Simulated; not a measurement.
All numbers below come from DFT PBE, scalar-relativistic, plane waves, PAW. The final run on the 12-atom cell used 420 eV, a Γ-centred 12×12×2 mesh, 0.10 eV smearing and no spin polarisation.

Formation energies are uncorrected and count from the elements' standard states at the same level.

Q: Propose a candidate for a trigonal metal that holds Pd and 2 more elements, with a formation energy near −0.30 eV/atom and about 21 Å³ per atom, in a cell of 12 atoms. Its symmetry should be P-3m1 (No. 164).

A: Pd3PtSe8, space group P-3m1 (No. 164). Around Pd on a site of symmetry 3m lie 6 Se at 2.54–2.55 Å; Pd on a site of symmetry -3m has 6 Se at 2.55 Å; Pt is surrounded by 6 Se at 2.54 Å; Se on its first site has 3 Pt at 2.54 Å; 3 more sites not described.

```xyz
12
Lattice="3.7982 0.0000 0.0000 -1.8991 3.2894 0.0000 0.0000 0.0000 20.0940" Properties=species:S:1:pos:R:3 pbc="T T T"
Pd    0.0000    0.0000   14.9873
Pd    0.0000    0.0000    5.1067
Pd    0.0000    0.0000   10.0470
Pt    0.0000    0.0000    0.0000
Se    1.8991    1.0965   18.8059
Se    1.8991    1.0965    3.8258
Se    1.8991    1.0965    8.7536
Se    1.8991    1.0965   13.6932
Se    0.0000    2.1929   16.2681
Se    0.0000    2.1929    1.2881
Se    0.0000    2.1929    6.4007
Se    0.0000    2.1929   11.3404
```

The volume per atom is 20.9 Å³. The density is 7.6 g/cm³, the energy over the elements is −0.30 eV/atom and the gap on the 12×12×2 mesh of the 12-atom cell is 0 eV (a metal).

It was reached by relaxing an invented guess, and it needn't be the stable form of this composition. The answer needn't be unique; the calculation gave this one.

No dispersion correction is applied, so the spacing and binding between layers, chains or molecules are poorly described. Spin–orbit coupling, which can matter for Pt, is left out. The reference form of Se is held partly by dispersion forces, which this level lacks. A later test with randomly moved atoms came back to the same energy, though modes that don't fit the test's cell weren't probed.

Wall-clock times with 12 atoms in the input, where recorded: PBE single point, 11 s; PBE cell relaxation (2 runs), 2.7 to 16 min each. They ran on 4 threads of Intel Xeon at 2.5 GHz (Skylake/Cascade Lake). Launch command: `dft run input.yaml --threads 4 --pin off --max-ram 8192MiB --backend cpu --events-out ev --progress --plain --runs-dir out`. Each time covers all that its run computed. The hosts were shared with other jobs. The program was a development build.
